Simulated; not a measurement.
# Stability test of a GaN cell

The calculation used DFT PBE, scalar-relativistic, plane waves, PAW. Settings: cutoff 420 eV, Γ-centred mesh 10×10×10 on the computed 2-atom cell, Gaussian smearing of 0.02 eV; no spin polarisation.

The cell below (2 atoms, F-43m (No. 216)) is relaxed within its symmetry. It is a trial structure, and others of GaN can lie lower.

```
Ga N
1.0
     0.00000    2.27408    2.27408
     2.27408    0.00000    2.27408
     2.27408    2.27408    0.00000
Ga N
1 1
Direct
  0.00000 0.00000 0.00000
  0.75000 0.75000 0.75000
```

For the test a repeat of it with 8 atoms was strained at random by about 1.5 %, the atoms were moved at random (σ = 0.15 Å), and all was relaxed without symmetry on a coarse k mesh with 0.1 eV smearing.

Q: What happens?

A: It returns to F-43m (No. 216), within 1 meV/atom of the start's energy. So it is a local minimum, stable against the distortions that fit this cell and this draw; softer or longer ones aren't excluded.

Cost: 3 runs of about 1.2 core-minutes in all, on Intel Xeon 6975P-C (Granite Rapids) (shared hosts).